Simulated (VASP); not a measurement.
**InGaP2: single point with PBEsol**

The system is InGaP2.

```
In Ga P
1.0
    -0.00459    5.66525    5.65274
     5.66525   -0.00459    5.65274
     5.66066    5.66066    0.00000
In Ga P
4 4 8
Direct
  0.99917 0.99917 0.00083
  0.99917 0.99917 0.50083
  0.99927 0.50056 0.00008
  0.50056 0.99927 0.50008
  0.00002 0.50051 0.49974
  0.50051 0.00002 0.99974
  0.49987 0.49987 0.00013
  0.49987 0.49987 0.50013
  0.14212 0.11907 0.11940
  0.11907 0.14212 0.61940
  0.13555 0.61438 0.13550
  0.13555 0.61438 0.61456
  0.61438 0.13555 0.11456
  0.61438 0.13555 0.63550
  0.61047 0.63003 0.12975
  0.63003 0.61047 0.62975
```

The cell was built by a generator and needn't be a form met in nature.

```yaml
Program: VASP 6.6.1
Task: single point
Functional: PBEsol
Potentials_or_basis: VASP PAW PBE potentials, release 64 (In_d, Ga_d, P)
Cutoff: 520 eV
k_mesh: 4 × 4 × 4
Occupations: gaussian, width 0.02 eV
Spin: no spin polarisation
```

```
Pressure               : 0.0 GPa
Largest force          : 0.018 eV/Å
Band gap on the k mesh : 0.76 eV, direct
```

Forces in eV/Å, atoms in the order of the input:
```
In   0.000  0.000 -0.010
In   0.000  0.000 -0.010
In  -0.013  0.013  0.004
In   0.013 -0.013  0.004
Ga  -0.005  0.005  0.000
Ga   0.005 -0.005  0.000
Ga   0.000  0.000 -0.001
Ga   0.000  0.000 -0.001
P   -0.003  0.003  0.003
P    0.003 -0.003  0.003
P    0.002  0.001  0.001
P   -0.001 -0.002  0.001
P   -0.002 -0.001  0.001
P    0.001  0.002  0.001
P    0.000  0.000  0.001
P    0.000  0.000  0.001
```

Levels at points of the mesh, in eV from the valence-band top:
| k point | band 70 | band 71 | band 72 | band 73 | band 74 | band 75 |
| --- | --- | --- | --- | --- | --- | --- |
| (0.00, 0.00, 0.00) | -0.09 | -0.02 | 0.00 | 0.76 | 1.11 | 1.33 |
| (0.50, 0.00, 0.00) | -0.78 | -0.48 | -0.47 | 1.39 | 1.93 | 2.11 |
| (0.50, 0.50, 0.00) | -1.16 | -1.16 | -0.89 | 2.02 | 2.17 | 2.86 |
| (0.00, 0.00, 0.50) | -0.68 | -0.57 | -0.57 | 1.64 | 1.64 | 2.23 |
| (0.50, 0.00, 0.50) | -1.19 | -1.04 | -0.87 | 2.04 | 2.06 | 2.70 |

Run time: 15 min on 1 thread of Intel(R) Xeon(R) 6975P-C (Granite Rapids), with other jobs on the host, peak memory 0.69 GiB.

Caveat: the PAW data sets were made with another functional, which shifts forces and pressure a little; spin-orbit coupling is left out, which moves the levels of the heavy elements. As with any semilocal functional, this PBEsol gap is likely too small.
